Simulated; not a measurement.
A relaxation of cell and atoms of ZnCdSe2 as one 4-atom ordering (P3m1) on the wurtzite lattice with the program, at the level PBE. The starting cell was estimated from covalent radii.

The input:
```yaml
crystal:
  lattice:
    - [4.0021396411, 0.0, 0.0]
    - [-2.0010698205, 3.4659545987, 0.0]
    - [0.0, 0.0, 6.5354940339]
  atoms:
    - { symbol: Zn, position: [0.3333333333, 0.6666666667, 0.0] }
    - { symbol: Cd, position: [0.6666666667, 0.3333333333, 0.5] }
    - { symbol: Se, position: [0.3333333333, 0.6666666667, 0.375] }
    - { symbol: Se, position: [0.6666666667, 0.3333333333, 0.875] }
kpoints:
  mp_grid: { grid: [6, 6, 4] }
hamiltonian:
  xc: pbe
scf:
  occupations: { method: fermi_dirac, width: 0.02 }
relax:
  f_tol: 0.005
  cell: {}
```

Run as `dft run input.yaml --threads 2 --pin off --max-ram 2211MiB --backend cpu --events-out ev --progress --plain --runs-dir out`.

**Question.** It ran on 2 threads of Arm Neoverse N1, on a shared host. About how long did it take, and how much host memory at the peak?

**Answer.** About 41 s, with a peak of 0.41 GiB.

Abridged output:
```
Functional definition: PBE
Crystal: 4 atoms, lattice volume = 90.655 Å³
Basis set: ecut = 420 eV, 1785 PW (Γ)
Bands: 39, of which v1, the nominal top of the filled ones, is band 32 counted from 1 (31 counted from 0)
Symmetry: 6 space group operations
Space group: P3m1 (ITA 156)
k-points: 24 of 144 (time reversal used)
preconditioner: auto → Resta (q_TF=auto, 2.574 Å⁻¹)  ε∞=4.7  [insulator: Δε(μ)=1.151 eV  σ=0.020 eV  ℏωp=23.4 eV]
SCF 1 converged in 7 iterations: F = -22513.525086 eV  dr2 = 3.21e-8
relax step 1: F+E_penalty+E_count = -22513.52508640 eV  max|allowed force component| = 1.639e0 eV/Å  Δτ_max = 0.0000 Å  P = +12.626 GPa  Ω = 90.655 Å³
SCF 2 converged in 8 iterations: F = -22514.198206 eV  dr2 = 1.30e-7
relax step 2: F+E_penalty+E_count = -22514.19820626 eV  max|allowed force component| = 2.719e-1 eV/Å  Δτ_max = 0.1384 Å  P = +1.204 GPa  Ω = 103.852 Å³
SCF 3 converged in 7 iterations: F = -22514.213772 eV  dr2 = 1.38e-7
relax step 3: F+E_penalty+E_count = -22514.21377174 eV  max|allowed force component| = 2.799e-2 eV/Å  Δτ_max = 0.0321 Å  P = +0.213 GPa  Ω = 105.902 Å³
SCF 4 converged in 5 iterations: F = -22514.214044 eV  dr2 = 1.20e-7
relax step 4: F+E_penalty+E_count = -22514.21404432 eV  max|allowed force component| = 8.079e-3 eV/Å  Δτ_max = 0.0036 Å  P = +0.018 GPa  Ω = 106.303 Å³
SCF 5 converged in 5 iterations: F = -22514.214043 eV  dr2 = 1.41e-9
relax step 5: F+E_penalty+E_count = -22514.21404286 eV  max|allowed force component| = 2.811e-3 eV/Å  Δτ_max = 0.0003 Å  P = -0.001 GPa  Ω = 106.342 Å³
SCF 6 converged in 10 iterations: F = -22514.218016 eV  dr2 = 4.54e-12
relax step 6: F+E_penalty+E_count = -22514.21801573 eV  max|allowed force component| = 4.097e-3 eV/Å  Δτ_max = 0.0000 Å  P = -0.005 GPa  Ω = 106.342 Å³  (SCF on a basis re-selected at this cell)
SCF converged after 10 iterations
Free energy (F): -22514.218016 eV
Fermi energy:    6.979066 eV
--- Forces (eV/Å), atoms counted from 1 ---
  atom   1  Zn      0.00000      0.00000      0.00259
  atom   2  Cd      0.00000      0.00000      0.00133
  atom   3  Se      0.00000      0.00000    -0.00410
  atom   4  Se      0.00000      0.00000      0.00018
--- Stress (GPa, compression-positive) ---
       -0.001296       0.000000       0.000000
        0.000000      -0.001296       0.000000
        0.000000       0.000000      -0.011245
  P = ⅓ Tr σ = -0.0046 GPa (-0.046 kbar)
--- Relaxed structure (5 steps of the walk, 5 accepted, 1 SCFs on fresh bases) ---
  F+E_penalty+E_count = -22514.21801573 eV   max|allowed force component| = 4.097e-3 eV/Å
  cell:  # Å, volume = 106.3425 Å³
    - [4.204619, 0.000000, 0.000000]
    - [-2.102310, 3.641307, 0.000000]
    - [0.000000, 0.000000, 6.945809]
  atoms:
    - { symbol: Zn, position: [0.333333, 0.666667, -0.001072] }
    - { symbol: Cd, position: [0.666667, 0.333333, 0.505008] }
    - { symbol: Se, position: [0.333333, 0.666667, 0.356138] }
    - { symbol: Se, position: [0.666667, 0.333333, 0.889926] }
```

In 5 steps the volume changed by +17.3 %; between the first SCF and the last, each on a basis chosen for its cell, the energy fell by 173 meV an atom. At the end: it is trigonal, P3m1 (No. 156); conventional cell a = 4.205 Å, c = 6.946 Å, 26.59 Å³ an atom. Zn has 4 Se at 2.48–2.54 Å; Cd has 4 Se at 2.64–2.67 Å; Se has 1 Zn at 2.48 Å and 3 Cd at 2.64 Å; Se has 3 Zn at 2.54 Å and 1 Cd at 2.67 Å.

The cell comes from a prototype generator: it can be a known phase or a hypothetical one. Spin polarisation is off.
